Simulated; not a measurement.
Level of theory: DFT PBE, scalar-relativistic, plane waves, PAW. Cutoff 420 eV, Γ-centred meshes of about 0.25 Å⁻¹ or finer for metals and 0.3 Å⁻¹ for insulators (2π included), Gaussian smearing. These runs have no spin polarisation.

A search over trial structures of Ti2BiO3 gave this relaxed cell.

```
Ti Bi O
1.0
     3.11442    0.00000    0.00000
    -1.55721    2.69717    0.00000
     0.00000    0.00000   12.14123
Ti Bi O
2 1 3
Cartesian
  1.5572 0.8991 1.2613
  0.0000 1.7981 10.8799
  0.0000 0.0000 6.0706
  0.0000 0.0000 0.0000
  1.5572 0.8991 10.0385
  0.0000 1.7981 2.1028
```

Wave vectors count in units of this cell's reciprocal vectors.

Question: Is this structure dynamically stable?

Answer: No. The phonons on a 3×3×1 q mesh of the computed 6-atom cell go imaginary, to 195i cm⁻¹ at q = (0.33, 0.33, 0.00). (Phonon run: 12×12×4 k mesh, Gaussian smearing of 0.10 eV.) A kick in a repeat of the cell lowered it by 79 meV/atom on a coarse mesh, into P1, which no converged run confirmed. Around Ti lie 3 O at 1.99 Å and 3 O at 2.20 Å; Bi has 6 Bi at 3.11 Å; O on a site of symmetry -3m is surrounded by 6 Ti at 2.20 Å; O on a site of symmetry 3m is surrounded by 3 Ti at 1.99 Å. The phonon run warned that its eigensolver hadn't fully converged.

Weakly bound directions are ill-defined at this level, which has no dispersion term. These runs have no spin–orbit coupling, which can matter for Bi. In such compounds of Ti a zero gap at this level may well be an artefact, since no Hubbard U is applied. An odd number of electrons in the primitive cell allows no gap without spin; a larger cell or a magnetic state could open one. Phonons of metals hang on the k mesh and the smearing.

Wall-clock times, where recorded: PBE cell relaxation (6 atoms), 86 s on one thread; PBE phonon run, 7.4 min on 3 threads. They ran on Intel Xeon 6975P-C (Granite Rapids). Launch command of the longer: `dft run input.yaml --threads 3 --pin off --max-ram 7680MiB --backend cpu --events-out ev --progress --plain --runs-dir out`. Each time covers all that its run computed. The hosts were shared, so the times are rough. The program was a development build.
